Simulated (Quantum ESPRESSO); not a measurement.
# Simulated XPS, UPS and emission spectra of Li2O, part 6 of 21

Wanted: projected DOS of Li2O, weighted into photoemission and X-ray emission spectra, at several levels of theory.

Quantum ESPRESSO 7.5; DFT, PBE, plane waves, ultrasoft GBRV pseudopotentials, scalar-relativistic (the session's first sound run).

So far. Step 5 (The base run: bands): The path shows an indirect gap of 5.01 eV (valence top at Γ, conduction bottom at X). The least direct gap is 5.32 eV. Step 6 (With PBEsol: self-consistent run): At this level the gap is 4.86 eV on the k-mesh of the self-consistent run, which can miss the band edges.

## (7) With PBEsol: levels for the DOS

Level of this step: DFT, PBEsol, plane waves, ultrasoft GBRV pseudopotentials, scalar-relativistic (Quantum ESPRESSO).

The levels for the density of states are solved on the fixed potential, without another SCF cycle.

Contents of nscf.in:

```
&control
  calculation = 'nscf'
  prefix = 'pes'
  outdir = './tmp'
  pseudo_dir = './pp'
  verbosity = 'high'
/
&system
  ibrav = 0
  nat = 3
  ntyp = 2
  ecutwfc = 40.0
  ecutrho = 200.0
  occupations = 'smearing'
  nbnd = 16
  smearing = 'fd'
  degauss = 0.00147
/
&electrons
  conv_thr = 1.8e-08
  mixing_beta = 0.5
  electron_maxstep = 120
  diago_full_acc = .true.
/
ATOMIC_SPECIES
O 15.9990 o_pbesol_v1.2.uspp.F.UPF
Li 6.9400 li_pbesol_v1.4.uspp.F.UPF
CELL_PARAMETERS angstrom
 0.000000000 2.305000000 2.305000000
 2.305000000 0.000000000 2.305000000
 2.305000000 2.305000000 0.000000000
ATOMIC_POSITIONS crystal
O 0.000000000 0.000000000 0.000000000
Li 0.750000000 0.750000000 0.750000000
Li 0.250000000 0.250000000 0.250000000
K_POINTS automatic
16 16 16 0 0 0
```

On the command line:

```
$ OMP_NUM_THREADS=1 mpirun -n 4 pw.x -nk 4 -in nscf.in > nscf.out
```

Log:

```text
[banner, memory and clock lines left out]
Program PWSCF v.7.5 starts

          URL

     Atomic positions and unit cell read from directory:
     ./tmp/pes.save/

     Message from routine setup:
     using ibrav=0 with symmetry is DISCOURAGED, use correct ibrav instead

     G-vector sticks info

     bravais-lattice index     =            0
     lattice parameter (alat)  =       6.1601  a.u.
     unit-cell volume          =     165.2873 (a.u.)^3
     number of atoms/cell      =            3
     number of atomic types    =            2
     number of electrons       =        12.00
     number of Kohn-Sham states=           16
     kinetic-energy cutoff     =      40.0000  Ry
     charge density cutoff     =     200.0000  Ry
     Exchange-correlation= SLA  PW   PSX  PSC
                           (   1   4  10   8   0   0   0)

     celldm(1)=   6.160058  celldm(2)=   0.000000  celldm(3)=   0.000000
     celldm(4)=   0.000000  celldm(5)=   0.000000  celldm(6)=   0.000000

     crystal axes: (cart. coord. in units of alat)
               a(1) = (   0.000000   0.707107   0.707107 )
               a(2) = (   0.707107   0.000000   0.707107 )
               a(3) = (   0.707107   0.707107   0.000000 )

     reciprocal axes: (cart. coord. in units 2 pi/alat)
               b(1) = ( -0.707107  0.707107  0.707107 )
               b(2) = (  0.707107 -0.707107  0.707107 )
               b(3) = (  0.707107  0.707107 -0.707107 )

     PseudoPot. # 1 for O  read from file:
     ./pp/o_pbesol_v1.2.uspp.F.UPF
     Pseudo is Ultrasoft + core correction, Zval =  6.0
     Generated by new atomic code, or converted to UPF format
     Using radial grid of  737 points,  5 beta functions with:
                l(1) =   0
                l(2) =   0
                l(3) =   1
                l(4) =   1
                l(5) =   2
     Q(r) pseudized with  8 coefficients,  rinner =    0.900   0.900   0.900
                                                       0.900   0.900

     PseudoPot. # 2 for Li read from file:
     ./pp/li_pbesol_v1.4.uspp.F.UPF
     Pseudo is Ultrasoft, Zval =  3.0
     Generated by new atomic code, or converted to UPF format
     Using radial grid of  751 points,  5 beta functions with:
                l(1) =   0
                l(2) =   0
                l(3) =   0
                l(4) =   1
                l(5) =   1
     Q(r) pseudized with 10 coefficients,  rinner =    1.150   1.150   1.150

     atomic species   valence    mass     pseudopotential
     O                 6.00    15.99900     O ( 1.00)
     Li                3.00     6.94000     Li( 1.00)

     48 Sym. Ops., with inversion, found

                                    s                        frac. trans.

      isym =  1     identity

 cryst.   s( 1) = (     1          0          0      )
                  (     0          1          0      )
                  (     0          0          1      )

 cart.    s( 1) = (  1.0000000 -0.0000000  0.0000000 )
                  ( -0.0000000  1.0000000  0.0000000 )
                  ( -0.0000000  0.0000000  1.0000000 )

      isym =  2     180 deg rotation - cart. axis [0,0,1]

 cryst.   s( 2) = (     0          1         -1      )
                  (     1          0         -1      )
                  (     0          0         -1      )

 cart.    s( 2) = ( -1.0000000  0.0000000  0.0000000 )
                  (  0.0000000 -1.0000000  0.0000000 )
                  (  0.0000000 -0.0000000  1.0000000 )

      isym =  3     180 deg rotation - cart. axis [0,1,0]

 cryst.   s( 3) = (     0         -1          1      )
                  (     0         -1          0      )
                  (     1         -1          0      )

 cart.    s( 3) = ( -1.0000000 -0.0000000 -0.0000000 )
                  (  0.0000000  1.0000000 -0.0000000 )
                  (  0.0000000  0.0000000 -1.0000000 )

      isym =  4     180 deg rotation - cart. axis [1,0,0]

 cryst.   s( 4) = (    -1          0          0      )
                  (    -1          0          1      )
                  (    -1          1          0      )

 cart.    s( 4) = (  1.0000000  0.0000000 -0.0000000 )
                  ( -0.0000000 -1.0000000 -0.0000000 )
                  ( -0.0000000 -0.0000000 -1.0000000 )

      isym =  5     180 deg rotation - cart. axis [1,1,0]

 cryst.   s( 5) = (    -1          0          1      )
[...]
cart.    s( 5) = ( -0.0000000  1.0000000 -0.0000000 )
[...]
isym =  6     180 deg rotation - cart. axis [1,-1,0]

 cryst.   s( 6) = (     0         -1          0      )
[...]
cart.    s( 6) = (  0.0000000 -1.0000000 -0.0000000 )
[...]
isym =  7      90 deg rotation - cart. axis [0,0,-1]

 cryst.   s( 7) = (     0          1          0      )
[...]
cart.    s( 7) = (  0.0000000  1.0000000  0.0000000 )
[...]
isym =  8      90 deg rotation - cart. axis [0,0,1]

 cryst.   s( 8) = (     1          0         -1      )
[...]
cart.    s( 8) = ( -0.0000000 -1.0000000  0.0000000 )
[...]
isym =  9     180 deg rotation - cart. axis [1,0,1]

 cryst.   s( 9) = (    -1          1          0      )
[...]
cart.    s( 9) = (  0.0000000  0.0000000  1.0000000 )
[...]
isym = 10     180 deg rotation - cart. axis [-1,0,1]

 cryst.   s(10) = (     0          0         -1      )
[...]
cart.    s(10) = ( -0.0000000  0.0000000 -1.0000000 )
[...]
isym = 11      90 deg rotation - cart. axis [0,1,0]

 cryst.   s(11) = (     0          0          1      )
[...]
cart.    s(11) = ( -0.0000000 -0.0000000  1.0000000 )
[...]
isym = 12      90 deg rotation - cart. axis [0,-1,0]

 cryst.   s(12) = (     1         -1          0      )
[...]
cart.    s(12) = (  0.0000000 -0.0000000 -1.0000000 )
[...]
isym = 13     180 deg rotation - cart. axis [0,1,1]

 cryst.   s(13) = (     1          0          0      )
[...]
cart.    s(13) = ( -1.0000000  0.0000000 -0.0000000 )
[...]
isym = 14     180 deg rotation - cart. axis [0,1,-1]

 cryst.   s(14) = (    -1          0          0      )
[...]
cart.    s(14) = ( -1.0000000 -0.0000000  0.0000000 )
[...]
isym = 15      90 deg rotation - cart. axis [-1,0,0]

 cryst.   s(15) = (     0         -1          1      )
[...]
cart.    s(15) = (  1.0000000 -0.0000000 -0.0000000 )
[...]
k = 0.1768 0.1768-0.1768 (   703 PWs)   bands (ev):

[...]
occupation numbers
[...]
k = 0.2210 0.2210-0.2210 (   697 PWs)   bands (ev):

[...]
occupation numbers
[...]
k = 0.2652 0.2652-0.2652 (   709 PWs)   bands (ev):

[...]
occupation numbers
[...]
k = 0.3094 0.3094-0.3094 (   709 PWs)   bands (ev):

[...]
occupation numbers
[...]
k =-0.3536-0.3536 0.3536 (   718 PWs)   bands (ev):

[...]
occupation numbers
[...]
k = 0.0884 0.0000 0.0000 (   717 PWs)   bands (ev):

[...]
occupation numbers
[...]
k = 0.1326 0.0442-0.0442 (   701 PWs)   bands (ev):

[...]
occupation numbers
[...]
k = 0.1768 0.0884-0.0884 (   697 PWs)   bands (ev):

[...]
occupation numbers
[...]
k = 0.2210 0.1326-0.1326 (   702 PWs)   bands (ev):

[...]
occupation numbers
[...]
k = 0.2652 0.1768-0.1768 (   709 PWs)   bands (ev):

[...]
occupation numbers
[...]
k = 0.3094 0.2210-0.2210 (   713 PWs)   bands (ev):

[...]
occupation numbers
[...]
k = 0.3536 0.2652-0.2652 (   711 PWs)   bands (ev):

[...]
occupation numbers
[...]
k =-0.3094-0.3977 0.3977 (   709 PWs)   bands (ev):

[...]
k =-0.2652-0.3536 0.3536 (   715 PWs)   bands (ev):

[...]
k =-0.2210-0.3094 0.3094 (   711 PWs)   bands (ev):

[...]
k =-0.1768-0.2652 0.2652 (   710 PWs)   bands (ev):

[...]
k =-0.1326-0.2210 0.2210 (   709 PWs)   bands (ev):

[...]
k =-0.0884-0.1768 0.1768 (   708 PWs)   bands (ev):

[...]
k =-0.0442-0.1326 0.1326 (   705 PWs)   bands (ev):

[...]
k = 0.0000-0.0884 0.0884 (   705 PWs)   bands (ev):

[...]
k = 0.1768 0.0000 0.0000 (   697 PWs)   bands (ev):

[...]
k = 0.2210 0.0442-0.0442 (   695 PWs)   bands (ev):

[...]
k = 0.2652 0.0884-0.0884 (   697 PWs)   bands (ev):

[...]
k = 0.3094 0.1326-0.1326 (   708 PWs)   bands (ev):

[...]
k =-0.2652-0.4419 0.4419 (   707 PWs)   bands (ev):

[...]
k =-0.2210-0.3977 0.3977 (   705 PWs)   bands (ev):

[...]
k =-0.1768-0.3536 0.3536 (   708 PWs)   bands (ev):

[...]
k =-0.1326-0.3094 0.3094 (   705 PWs)   bands (ev):

[...]
k =-0.0884-0.2652 0.2652 (   709 PWs)   bands (ev):

[...]
k =-0.0442-0.2210 0.2210 (   708 PWs)   bands (ev):

[...]
k = 0.0000-0.1768 0.1768 (   694 PWs)   bands (ev):

[...]
k = 0.2652-0.0000 0.0000 (   697 PWs)   bands (ev):

[...]
k =-0.2210-0.4861 0.4861 (   704 PWs)   bands (ev):

[...]
k =-0.1768-0.4419 0.4419 (   704 PWs)   bands (ev):

[...]
k = 0.0000-0.2652 0.2652 (   714 PWs)   bands (ev):

[...]
k = 0.3536 0.0000 0.0000 (   713 PWs)   bands (ev):

[...]
k = 0.0000-0.3536 0.3536 (   708 PWs)   bands (ev):

[...]
k = 0.5303-0.0000 0.0000 (   701 PWs)   bands (ev):

[...]
k = 0.0000-0.5303 0.5303 (   706 PWs)   bands (ev):

[...]
k =-0.7071 0.0000 0.0000 (   692 PWs)   bands (ev):

[...]
k = 0.1768 0.0884 0.0000 (   701 PWs)   bands (ev):

[...]
k = 0.2652 0.0884 0.0000 (   697 PWs)   bands (ev):

[...]
k = 0.3536 0.1768-0.0884 (   708 PWs)   bands (ev):

[...]
k = 0.3977 0.2210-0.1326 (   706 PWs)   bands (ev):

[...]
k = 0.0000-0.1768 0.2652 (   699 PWs)   bands (ev):

[...]
k = 0.3536 0.0884-0.0000 (   707 PWs)   bands (ev):

[...]
k = 0.3977 0.1326-0.0442 (   703 PWs)   bands (ev):

[...]
k = 0.4419 0.1768-0.0884 (   698 PWs)   bands (ev):

[...]
k = 0.0000-0.2652 0.3536 (   712 PWs)   bands (ev):

[...]
k = 0.4419 0.0884 0.0000 (   702 PWs)   bands (ev):

[...]
k = 0.4861 0.1326-0.0442 (   706 PWs)   bands (ev):

[...]
k = 0.0000-0.3536 0.4419 (   703 PWs)   bands (ev):

[...]
k = 0.5303 0.0884 0.0000 (   705 PWs)   bands (ev):

[...]
k = 0.0000-0.4419 0.5303 (   705 PWs)   bands (ev):

[...]
k =-0.7071 0.0884 0.0000 (   716 PWs)   bands (ev):

[...]
k = 0.3536 0.1768 0.0000 (   708 PWs)   bands (ev):

[...]
k = 0.3977 0.2210-0.0442 (   704 PWs)   bands (ev):

[...]
k = 0.4419 0.1768-0.0000 (   704 PWs)   bands (ev):

[...]
k = 0.0000-0.2652 0.4419 (   704 PWs)   bands (ev):

[...]
k = 0.0000-0.3536 0.5303 (   712 PWs)   bands (ev):

[...]
k =-0.0442-0.4861 0.6629 (   709 PWs)   bands (ev):

[...]
k =-0.0000-0.4419 0.6187 (   713 PWs)   bands (ev):

[...]
k =-0.7071 0.1768-0.0000 (   708 PWs)   bands (ev):

[...]
k =-0.1768-0.4419 0.7071 (   703 PWs)   bands (ev):

[...]
occupation numbers
[...]
k =-0.1326-0.3977 0.6629 (   708 PWs)   bands (ev):

[...]
occupation numbers
[...]
k =-0.0884-0.3536 0.6187 (   708 PWs)   bands (ev):

[...]
occupation numbers
[...]
k =-0.0884-0.4419 0.7071 (   706 PWs)   bands (ev):

[...]
occupation numbers
[...]
k =-0.0442-0.3977 0.6629 (   710 PWs)   bands (ev):

[...]
occupation numbers
[...]
k =-0.0000-0.3536 0.6187 (   706 PWs)   bands (ev):

[...]
occupation numbers
[...]
k =-0.7071 0.2652 0.0000 (   712 PWs)   bands (ev):

   -39.3840 -39.3397 -12.3301   0.9004   1.1613   1.2387   9.3200  13.6635
    16.5713  17.0313  19.8163  22.2050  25.0812  26.9253  28.3346  28.9721

     occupation numbers
     1.0000   1.0000   1.0000   1.0000   1.0000   1.0000   0.0000   0.0000
     0.0000   0.0000   0.0000   0.0000   0.0000   0.0000   0.0000   0.0000

          k =-0.7071 0.3536 0.0000 (   700 PWs)   bands (ev):

   -39.3619 -39.3619 -12.3281   0.8402   1.2006   1.2006   9.7861  13.0986
    16.7981  16.7981  20.8712  20.8712  25.8044  27.1600  27.5392  28.5962

     occupation numbers
     1.0000   1.0000   1.0000   1.0000   1.0000   1.0000   0.0000   0.0000
     0.0000   0.0000   0.0000   0.0000   0.0000   0.0000   0.0000   0.0000

     the Fermi energy is     4.9570 ev
     (compare with:     4.8029 eV, computed in scf)

     XML data file, pseudopotentials, collected wavefunctions

                                        0.00s GPU  (    1198 calls)
```

Elapsed: 4.9 s, on 4 MPI ranks of Arm Neoverse V1, shared host; 19 s of CPU time.

This step gave:

```
Fermi energy : 4.957 eV
```

(Part 6 of 21 ends here.)

[Logs are printed without paths, hosts, clocks, repeated set-up lines and the standing remarks that a program may print on its own settings, such as how far it seeks lower states.]

[Hosts, paths, dates, database ids (printed as entryN), source tags and the programs' standing remarks are cut or masked in the printed files.]

[Maps of the electrostatic potential energy from the unnamed code leave out the sawtooth potential of an applied field or a dipole correction, so their vacuum need not be flat; work functions include it.]

[Peak lists hold at most the 14 tallest peaks of each spectrum; further lines can be left out.]
